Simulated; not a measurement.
Li2O (antifluorite), relaxed with r2SCAN. The symmetry is Fm-3m (No. 225, cubic); a = 4.573 Å in the conventional setting, 7.97 Å³ an atom. Around O lie 8 Li at 1.98 Å; around Li lie 4 O at 1.98 Å.

The axes x, y and z are those of this cell:
```xyz
3
Lattice="0.0000 2.2864 2.2864 2.2864 0.0000 2.2864 2.2864 2.2864 0.0000" Properties=species:S:1:pos:R:3 pbc="T T T"
O     0.0000    0.0000    0.0000
Li    1.1432    1.1432    1.1432
Li    3.4296    3.4296    3.4296
```

Unstrained: The PBE gap is indirect, 5.050 eV (Γ to X), below the direct gap of 5.493 eV at Γ. r2SCAN gives an indirect gap of 5.767 eV, from Γ to X; the least direct gap is 6.204 eV at Γ. With HSE06 the valence top lies at Γ and the conduction bottom at X, 6.654 eV higher; the smallest vertical gap, at Γ, is 7.161 eV. Meshes: PBE 10×10×10, r2SCAN 10×10×10, HSE06 6×6×6. Strains are changes of length per length, and xy shears are angles. After each strain the atoms were relaxed again with r2SCAN within the symmetry that the strain leaves, so tilts or polar shifts that break it weren't tested; points keep the names that they have in the unstrained zone. Spin-unpolarised throughout; all numbers are computed.

(1) Apply isotropic -2.0 % on every length. How far does the gap move, against the unstrained cell?

(2) One strain changed the r2SCAN stress by xx +0.18, yy +0.18, zz +0.09, xy -2.55 GPa (compression positive) and the gap by -0.059 eV (PBE), -0.061 eV (r2SCAN), -0.050 eV (HSE06). Which kind of strain was it, and roughly how large?

(3) One strain changed the r2SCAN stress by xx -3.38, yy -3.38, zz -3.38, xy +1.69, xz +1.69, yz +1.69 GPa (compression positive) and the gap by -0.155 eV (PBE), -0.165 eV (r2SCAN), -0.158 eV (HSE06). Which kind of strain was it, and roughly how large?

(4) Apply uniaxial -4.0 % along z, other directions held. How far does the gap move, against the unstrained cell?

(5) One strain changed the r2SCAN stress by xx -2.45, yy -2.45, zz -2.45 GPa (compression positive) and the gap by -0.057 eV (PBE), -0.064 eV (r2SCAN), -0.070 eV (HSE06). Which kind of strain was it, and roughly how large?

Answers

(1) PBE: the gap goes from 5.050 to 5.168 eV (+0.118 eV); the edges go from Γ → X to Γ–K (0.03) → X. r2SCAN: the gap goes from 5.767 to 5.896 eV (+0.129 eV). HSE06: the gap goes from 6.654 to 6.796 eV (+0.142 eV); the edges go from Γ → X to Γ–K (0.03) → X. The r2SCAN energy rises by 8.3 meV an atom.

(2) Xy shear, engineering strain (angle) +4.0 %. The pattern of the stress gives the kind; the size needs the stiffness, so it is an estimate.

(3) Epitaxial +3.0 % in the plane normal to [111], free normal strain -1.46 %. The pattern of the stress gives the kind; the size needs the stiffness, so it is an estimate.

(4) PBE: the gap goes from 5.050 to 4.964 eV (-0.086 eV); the X points, equivalent before, split by 132 meV, and the conduction bottom lies at those like (1/2, 1/2, 0); with r2SCAN the top three valence levels at Γ, degenerate before, become 1+2 from the top over 121 meV. r2SCAN: the gap goes from 5.767 to 5.687 eV (-0.080 eV); the X points, equivalent before, split by 134 meV, and the conduction bottom lies at those like (1/2, 1/2, 0). HSE06: the gap goes from 6.654 to 6.580 eV (-0.074 eV); the X points, equivalent before, split by 134 meV, and the conduction bottom lies at those like (1/2, 1/2, 0). The r2SCAN energy rises by 9.0 meV an atom.

(5) Isotropic +1.0 % on every length. The pattern of the stress gives the kind; the size needs the stiffness, so it is an estimate.

Where an edge lies off the special points, it is a point of the mesh or the k point where a search put PBE's edge or least direct gap, reused for the other functionals, whose own edges may lie a little apart.

The meshes of the hybrids are coarse, so their gaps aren't converged to the digits shown.

The splittings at Γ are without spin-orbit coupling, which regroups them where it is of like size or larger.

Wall-clock times with 3 atoms in the input: PBE single point (6 runs), 0.6 to 1.5 s each; r2SCAN single point (6 runs), 1.2 to 3.2 s each; HSE06 single point (6 runs), 18 to 24 s each. They ran on 2 threads (processor not recorded). Launch command: `dft run input.yaml --threads 2 --pin off --max-ram 2211MiB --backend cpu --events-out ev --progress --plain --runs-dir out`. The times give a sense of scale, and aren't a controlled comparison. The program was a development build.
